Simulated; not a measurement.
**SrTiO3: stable or not**

The structure comes from a generated guess, relaxed at this level; another structure or a mixture of phases may lie lower.

Method: DFT PBE, scalar-relativistic, plane waves, PAW. The final run on the 5-atom cell used 420 eV, a Γ-centred 8×8×8 mesh, 0.02 eV smearing and no spin polarisation.

```yaml
crystal:
  lattice:
    - [3.92584, 0.00000, 0.00000]
    - [0.00000, 3.92584, 0.00000]
    - [0.00000, 0.00000, 3.98844]
  atoms:
    - { symbol: Sr, position: [0.50000, 0.50000, 0.50816] }
    - { symbol: Ti, position: [0.00000, 0.00000, 0.01026] }
    - { symbol: O, position: [0.50000, 0.00000, 0.97533] }
    - { symbol: O, position: [0.00000, 0.50000, 0.97533] }
    - { symbol: O, position: [0.00000, 0.00000, 0.47491] }
```

Energies over the elements count from the elements' standard structures at the same level (O₂ as a molecule), with no fitted energy shifts.

Problem. These tests were run: energy against the elements; phonons on a 2×2×2 q mesh. What do they show?

Solution.

| test | result |
| --- | --- |
| energy against the elements | −3.140 eV/atom |
| phonons on a 2×2×2 q mesh | imaginary modes down to 70i cm⁻¹ |

It fails one test: phonons on a 2×2×2 q mesh. So it isn't even a local minimum.

The run for the phonons used an 8×8×8 k mesh.

Wall times, where recorded: PBE single point (5 atoms), 11 s; PBE cell relaxation (2 runs, 5 atoms), 92 s to 2 min each; PBE phonon run, 32 min. They ran on one thread of Arm Neoverse V1. The times give a sense of scale, and aren't a controlled comparison. The hosts were shared with other jobs. The program was a development build.
